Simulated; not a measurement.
This guess for AlB3As4 is about to be relaxed.

```cif
data_structure
_symmetry_space_group_name_H-M 'P 1'
_symmetry_Int_Tables_number 1
_cell_length_a 3.6207
_cell_length_b 3.6207
_cell_length_c 10.2409
_cell_angle_alpha 90.000
_cell_angle_beta 90.000
_cell_angle_gamma 90.000
_cell_volume 134.25
loop_
_atom_site_label
_atom_site_type_symbol
_atom_site_fract_x
_atom_site_fract_y
_atom_site_fract_z
_atom_site_occupancy
Al1 Al 0.50000 0.50000 0.50000 1
B1 B 0.00000 0.00000 0.75000 1
B2 B 0.50000 0.50000 0.00000 1
B3 B 0.00000 0.00000 0.25000 1
As1 As 0.50000 0.00000 0.87500 1
As2 As 0.00000 0.50000 0.12500 1
As3 As 0.50000 0.00000 0.37500 1
As4 As 0.00000 0.50000 0.62500 1
```

These are results of DFT PBE, scalar-relativistic, plane waves, PAW, not measurements. Cutoff 420 eV, Gaussian smearing, Γ-centred meshes. Cell and atoms relax first on a coarse mesh and then on a converged one. In between, the cell is made exact in the group found at 0.06 Å. The steps can't lower the symmetry of their start. No spin polarisation.

A guess keeps its type if space group and coordination stay and the shape of the cell changes little (axis ratios within about 15 %, angles within 6°); the volume may change.

Task: Will the relaxed cell still be of the starting type?

Result: It keeps its type. The symmetry stays P-4m2 (No. 115). The volume per atom shrinks by 4.3 %, from 16.8 to 16.1 Å³. The shortest distance goes from 2.22 Å (Al–As and B–As) to 2.12 Å (B–As). The ratio c/a of the conventional cell changes by a factor of 1.03. Counting neighbours within 15 % of an atom's shortest distance, the start has Al 4, As 4, B 4 and the end Al 4, As 4, B 4.

The last run used a 10×10×4 mesh (in the run's order of axes) for its 8-atom cell and Gaussian smearing of 0.02 eV. A later test with randomly moved atoms came back to the same energy, though modes that don't fit the test's cell weren't probed.

Wall times with 8 atoms in the input, where recorded: PBE single point, 20 s; PBE cell relaxation (2 runs), 2.3 to 4.4 min each. They ran on one thread of Intel Xeon at 2.5 GHz (Skylake/Cascade Lake). Launch command: `dft run input.yaml --threads 1 --pin off --max-ram 2560MiB --backend cpu --events-out ev --progress --plain --runs-dir out`. Each time covers all that its run computed. The hosts were shared with other jobs. The program was a development build.
